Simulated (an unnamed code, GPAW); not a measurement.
## A script for SnS (GLLB-SC)

These are simulated results from GPAW 26.7.0, not measurements. The cell was built from a prototype and was relaxed with r2SCAN in plane waves (unnamed code). Not every such cell is a known phase. All runs are without spin polarisation.

Space group F-43m (No. 216), cubic; conventional cell a = 6.480 Å, 34.02 Å³ an atom. Around Sn lie 4 S at 2.81 Å; around S lie 4 Sn at 2.81 Å.

GLLB-SC is a model potential. Its fundamental gap is the Kohn-Sham gap plus a derivative discontinuity, which the script evaluates at the band edges among the listed k points. Its total energy isn't variational and serves nothing here.

The script, run.py:

```python
import json
from ase import Atoms
from gpaw import GPAW, PW, FermiDirac

atoms = Atoms(['Sn', 'S'],
              cell=[[0.0, 3.240126, 3.240126], [3.240126, -0.0, 3.240126], [3.240126, 3.240126, -0.0]],
              scaled_positions=[[0.0, -0.0, -0.0], [0.25, 0.25, 0.25]],
              pbc=True)
calc = GPAW(mode=PW(400), xc='GLLBSC', kpts={'size': (4, 4, 4), 'gamma': True},
            occupations=FermiDirac(0.02), maxiter=100, legacy_gpaw=True, txt='gpaw.txt')
atoms.calc = calc
res = {'energy': atoms.get_potential_energy(force_consistent=True)}
res['electrons'] = calc.get_number_of_electrons()
res['k'] = calc.get_ibz_k_points().tolist()
res['levels'] = [calc.get_eigenvalues(kpt=i).tolist() for i in range(len(res['k']))]
points = [[0.0, 0.0, 0.0], [-0.5, -0.5, 0.0], [-0.375, -0.375, 0.25], [-0.375, 0.0, 0.375], [0.0, 0.0, 0.5], [-0.5, -0.25, 0.25], [0.25, -0.5, -0.25], [0.0, 0.5, 0.5]]
bands = calc.fixed_density(kpts=points, symmetry='off', nbands=round(res['electrons']) // 2 + 6, convergence={'bands': -2}, txt='bands.txt')
res['points'] = [bands.get_eigenvalues(kpt=i).tolist() for i in range(len(points))]
homo, lumo = bands.get_homo_lumo()
potential = calc.hamiltonian.xc.response.calculate_discontinuity_potential(homo, lumo)
res['discontinuity'] = bands.hamiltonian.xc.response.calculate_discontinuity(potential)
json.dump(res, open('results.json', 'w'))
print('free energy (eV):', round(res['energy'], 5))
```

Command: `python run.py`.

The log gpaw.txt, trimmed of paths, versions and times, then the last line on the terminal. An iter line gives the energy in eV and the logarithms of the changes of orbitals (plane waves alone) and density (c: converged):

```
___ ___ ___ _ _ _
 |   |   |_  | | | |

 | | | | | . | | | |

 |__ |  _|___|_____|  26.7.0
 |___|_|

Input parameters:
  kpts: {gamma: True,
         size: (4, 4, 4)}
  maxiter: 100
  mode: {ecut: 400.0,
         name: pw}
  occupations: {fixmagmom: False,
                name: fermi-dirac,
                width: 0.02}
  xc: GLLBSC

System changes: positions, numbers, cell, pbc, initial_charges, initial_magmoms

Initialize ...

species:
  Sn:
    name:    Tin
    Z:       50.0
    valence: 14
    core:    36
    charge:  0.0  # [|e|]
    compensation charges:
      type: gauss
      rc: 0.38  # [Å]
      lmax: 2
    cutoffs:
      filter: 2.23  # [Å]
      core: 2.35  # [Å]
    projectors
    | kind |    occ | energy [eV] | rcut [Å] |

    |------|--------|-------------|----------|

    |   5s |  2.000 |     -11.581 |    1.201 |

    |   5p |  2.000 |      -5.035 |    1.270 |

    |   4d | 10.000 |     -27.256 |    1.185 |

    |    s |        |      15.630 |    1.201 |

    |    p |        |      22.176 |    1.270 |

    |    d |        |      -0.045 |    1.185 |

    Using partial waves for Sn as LCAO basis

  S:
    name:    Sulfur
    Z:       16.0
    valence: 6
    core:    10
    charge:  0.0  # [|e|]
    compensation charges:
      type: gauss
      rc: 0.24  # [Å]
      lmax: 2
    cutoffs:
      filter: 1.77  # [Å]
      core: 1.66  # [Å]
    projectors
    | kind |    occ | energy [eV] | rcut [Å] |

    |------|--------|-------------|----------|

    |   3s |  2.000 |     -20.260 |    0.974 |

    |   3p |  4.000 |     -10.120 |    0.979 |

    |    s |        |       6.952 |    0.974 |

    |    p |        |      17.091 |    0.979 |

    |    d |        |       0.000 |    0.900 |

    Using partial waves for S as LCAO basis

Reference energy: -178775.404366  # eV

Spin-paired calculation

Convergence criteria:
 Maximum [total energy] change in last 3 cyles: 0.0005 eV / valence electron
 Maximum integral of absolute [dens]ity change: 0.0001 electrons / valence electron
 Maximum integral of absolute [eigenst]ate change: 4e-08 eV^2 / valence electron
 Maximum number of scf [iter]ations: 100
 (Square brackets indicate name in SCF output, whereas a 'c' in
 the SCF output indicates the quantity has converged.)

Symmetries present (total): 24

  ( 1  0  0)  ( 1  0  0)  ( 1  0 -1)  ( 1  0 -1)  ( 1 -1  0)  ( 1 -1  0)
  ( 0  1  0)  ( 0  0  1)  ( 0  1 -1)  ( 0  0 -1)  ( 0 -1  1)  ( 0 -1  0)
  ( 0  0  1)  ( 0  1  0)  ( 0  0 -1)  ( 0  1 -1)  ( 0 -1  0)  ( 0 -1  1)

  ( 0  1  0)  ( 0  1  0)  ( 0  1 -1)  ( 0  1 -1)  ( 0  0  1)  ( 0  0  1)
  ( 1  0  0)  ( 0  0  1)  ( 1  0 -1)  ( 0  0 -1)  ( 1  0  0)  ( 0  1  0)
  ( 0  0  1)  ( 1  0  0)  ( 0  0 -1)  ( 1  0 -1)  ( 0  1  0)  ( 1  0  0)

  ( 0  0 -1)  ( 0  0 -1)  ( 0 -1  1)  ( 0 -1  1)  ( 0 -1  0)  ( 0 -1  0)
  ( 1  0 -1)  ( 0  1 -1)  ( 1 -1  0)  ( 0 -1  0)  ( 1 -1  0)  ( 0 -1  1)
  ( 0  1 -1)  ( 1  0 -1)  ( 0 -1  0)  ( 1 -1  0)  ( 0 -1  1)  ( 1 -1  0)

  (-1  1  0)  (-1  1  0)  (-1  0  1)  (-1  0  1)  (-1  0  0)  (-1  0  0)
  (-1  0  1)  (-1  0  0)  (-1  1  0)  (-1  0  0)  (-1  1  0)  (-1  0  1)
  (-1  0  0)  (-1  0  1)  (-1  0  0)  (-1  1  0)  (-1  0  1)  (-1  1  0)

64 k-points: 4 x 4 x 4 Monkhorst-Pack grid + [1/8,1/8,1/8]
8 k-points in the irreducible part of the Brillouin zone
       k-points in crystal coordinates                weights
   0:     0.00000000    0.00000000    0.00000000          1/64
   1:     0.25000000    0.25000000    0.00000000          6/64
   2:     0.25000000    0.25000000    0.25000000          8/64
   3:     0.50000000    0.25000000   -0.25000000          6/64
   4:     0.50000000    0.25000000    0.25000000         12/64
   5:     0.50000000    0.50000000    0.00000000          3/64
   6:     0.50000000    0.50000000    0.25000000         24/64
   7:     0.50000000    0.50000000    0.50000000          4/64

Wave functions: Plane wave expansion
  Cutoff energy: 400.000 eV
  Number of coefficients (min, max): 1224, 1243
  Pulay-stress correction: 0.000000 eV/Ang^3 (de/decut=0.000000)
  Using FFTW library
  ScaLapack parameters: grid=1x1, blocksize=None
  Wavefunction extrapolation:
    Improved wavefunction reuse through dual PAW basis

Occupation numbers: Fermi-Dirac:
  width: 0.0200  # eV

Eigensolver
   Davidson(niter=2)

Densities:
  Coarse grid: 24*24*24 grid
  Fine grid: 48*48*48 grid
  Total Charge: 0.000000

Density mixing:
  Method: separate
  Backend: msr1
  Linear mixing parameter: 0.05
  old densities: 10
  Width of damping distribution: 1.1
  Damping of long wavelength oscillations: 20

Hamiltonian:
  XC and Coulomb potentials evaluated on a 48*48*48 grid
  Using the GLLBSC Exchange-Correlation functional
  External potential:
    NoExternalPotential

XC parameters: GLLBSC functional being used consists of
  -----------------------------------------------------------------------
  | Weight | Module     | Description                                   |

  -----------------------------------------------------------------------
  |  1.000 | SCREENING  | GGA_X_PBE_SOL with 2 nearest neighbor stencil |

  |  1.000 | RESPONSE   | eps=0.0500 eV                                 |

  |  1.000 | XC         | GGA_C_PBE_SOL with 2 nearest neighbor stencil |

  -----------------------------------------------------------------------

Total number of cores used: 1

Number of atoms: 2
Number of atomic orbitals: 13
Number of bands in calculation: 13
Number of valence electrons: 20
Bands to converge: occupied

... initialized

Initializing position-dependent things.

Density initialized from atomic densities
Creating initial wave functions:
  13 bands from LCAO basis set
Positions:
   0 Sn     0.000000    0.000000    0.000000    ( 0.0000,  0.0000,  0.0000)
   1 S      1.620063    1.620063    1.620063    ( 0.0000,  0.0000,  0.0000)

Unit cell:
           periodic     x           y           z      points  spacing
  1. axis:    yes    0.000000    3.240126    3.240126    24     0.1559
  2. axis:    yes    3.240126   -0.000000    3.240126    24     0.1559
  3. axis:    yes    3.240126    3.240126   -0.000000    24     0.1559

  Lengths:   4.582230   4.582230   4.582230
  Angles:   60.000000  60.000000  60.000000

Effective grid spacing dv^(1/3) = 0.1701

iter:   1   -10.672088
iter:   2   -10.059673   -1.01  -1.04
iter:   3    -9.238083   -1.63  -1.10
iter:   4    -9.038527   -2.01  -1.47
iter:   5    -9.125981   -2.13  -1.63
iter:   6    -8.918834   -2.52  -1.58
iter:   7    -8.915355   -3.30  -2.52
iter:   8    -8.912631c  -4.41  -2.40
iter:   9    -8.907423c  -4.88  -2.71
iter:  10    -8.904543c  -4.71  -2.73
iter:  11    -8.904201c  -5.70  -3.63
iter:  12    -8.902363c  -5.67  -3.69
iter:  13    -8.903325c  -7.13  -3.81
iter:  14    -8.903309c  -7.96c -4.69c

Converged after 14 iterations.

Energy contributions relative to reference atoms: (reference = -178775.404366)

Kinetic:        +35.415074
Potential:      -34.182307
External:        +0.000000
XC:             -10.319394
Entropy (-ST):   -0.000001
Local:           +0.183319
SIC:             +0.000000
--------------------------
Free energy:     -8.903309
Extrapolated:    -8.903309

GLLBSC response reference energy: 2.91953 eV (from HOMO)

Showing only first 2 kpts
 Kpt  Band  Eigenvalues  Occupancy
  0     8      0.35678    2.00000
  0     9      0.35678    2.00000
  0    10      4.94689    0.00000
  0    11      4.94689    0.00000

  1     8     -0.26703    2.00000
  1     9      1.84742    2.00000
  1    10      3.88732    0.00000
  1    11      6.18156    0.00000

Fermi level: 3.15052

Gap: 0.448 eV
Transition (v -> c):
  (s=0, k=3, n=9, [0.50, 0.25, -0.25]) -> (s=0, k=5, n=10, [0.50, 0.50, 0.00])
Direct/indirect transitions are different
Direct gap: 1.005 eV
Transition at: (s=0, k=5, n=9, [0.50, 0.50, 0.00])

free energy (eV): -8.90331
```

The gap in the log is over the mesh alone; results.json adds the listed points. GLLB-SC gives a gap of 0.68 eV (0.448 eV Kohn-Sham over the listed points plus 0.227 eV discontinuity). On the same cell, plane-wave PBE (unnamed code, 8×8×8 k points and the special points) gives a gap of 0.10 eV and r2SCAN a gap of 0.14 eV; on shared hosts these took about 3.9 and 9.4 core-seconds on the 2-atom cell. Spin-orbit coupling, left out in all these runs, can cut or reorder the gap by tenths of an eV, up to about 1 eV with Pb or Bi.

Spin-orbit coupling is left out, which matters wherever the heavy atoms make up the band edges.
